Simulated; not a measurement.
**BeZn₂Te₃ under compression: one row to predict**

The cell was found from a structure generator's guess, not taken from experiment.

The calculation used an electronic-structure code, DFT PBE, scalar-relativistic, plane waves, PAW. Cutoff 420 eV, Γ-centred 6×6×4 mesh (6-atom cell), Gaussian smearing of 0.02 eV, no spin polarisation.

```
Be Zn Te
1.0
     4.25084    0.00000    0.00000
    -2.12542    3.68133    0.00000
     0.00000    0.00000   10.43358
Be Zn Te
1 2 3
Direct
  0.33333 0.66667 0.66720
  0.00000 0.00000 0.99410
  0.66667 0.33333 0.34131
  0.33333 0.66667 0.90173
  0.66667 0.33333 0.59700
  0.00000 0.00000 0.24867
```

The cell was set to several volumes, with shape and atoms relaxed at each where symmetry leaves them free. Pressure is positive in compression, and energies count from the lowest row.

```
row  V (Å³/atom)  P (GPa)  ΔE (meV/atom)  gap on mesh (eV)
  1       23.947     7.96           72.3              1.72
  2       24.763     5.46           38.3              1.84
  3       25.579        ?              ?                 ?
  4       26.396     1.53            3.8              1.74
  5       27.212     0.00            0.0              1.61
  6       28.028    -1.30            3.4              1.47
  7       28.845    -2.41           12.9              1.35
  8       29.933    -3.63           33.6              1.18
```

Task: Find B = −V·ΔP/ΔV from rows 4 and 6 and from rows 1 and 2, and from the two its slope B′ and its value B0 at zero pressure.

Result: Rows 4 and 6 give −(26.396 + 28.028)/2 × (-1.30 − (1.53))/(28.028 − 26.396) = 47.2 GPa at a mean pressure of 0.11 GPa. Rows 1 and 2 give −(23.947 + 24.763)/2 × (5.46 − (7.96))/(24.763 − 23.947) = 74.6 GPa at a mean pressure of 6.71 GPa. So B′ = (74.6 − 47.2)/(6.71 − (0.11)) = 4.15 and B0 = 47.2 − 4.15 × (0.11) = 46.7 GPa. A third-order Birch–Murnaghan fit to all the energies gives B0 = 47.0 GPa and B′ = 4.4.

Task: Estimate the pressure and energy of row 3.

Result: From row 5, V0 = 27.212 × (1 + (0.00)/46.7) = 27.212 Å³/atom. Murnaghan's form P = (B0/B′)·[(V0/V)^B′ − 1] gives (46.7/4.15) × [(27.212/25.579)^4.15 − 1] = 3.30 GPa; the computed pressure is 3.33 GPa, so the estimate is off by -0.03 GPa. The work of compression from row 4, with the mean of the two pressures, gives ΔE = 3.8 + (3.30 + 1.53)/2 × (26.396 − 25.579)/160.2 × 1000 = 16.1 meV/atom (1 eV/Å³ = 160.2 GPa); the computed value is 16.1 meV/atom.

Task: Fit the gap against pressure through the other rows and estimate it at the computed pressure of row 3.

Result: Over the 7 rows the mean pressure is 1.0871 GPa and the mean gap is 1.559 eV. The sums of products of deviations are S_xx = 107.9 and S_xy = 5.091, so the slope is 5.091/107.9 = 0.04718 (r = 0.85, rms misfit 0.12 eV). At 3.33 GPa the line gives 1.559 + (0.04718) × (3.33 − 1.0871) = 1.66 eV. The computed value is 1.88 eV, so the line is off by -0.22 eV, more than the largest miss among the fitted rows (0.16 eV). The rows follow a line poorly: the gap bends, or the lowest transition changes along the series.

Spin–orbit coupling, which can matter for Te, is left out. Kohn–Sham gaps at this level usually fall short of measured ones. The missing spin–orbit coupling can work the other way here. All volumes keep the k mesh of the relaxed cell. A later test with randomly moved atoms came back to the same energy, though modes that don't fit the test's cell weren't probed.

Wall time of the runs with 6 atoms in the input, where recorded: PBE fixed-volume relaxation (7 runs), 28 to 38 s each; PBE cell relaxation, 34 s. They ran on one thread of Intel Xeon 6975P-C (Granite Rapids). Launch command: `dft run input.yaml --threads 1 --pin off --max-ram 2560MiB --backend cpu --events-out ev --progress --plain --runs-dir out`. The times give a sense of scale, and aren't a controlled comparison. The hosts were shared, and the program was a development build.
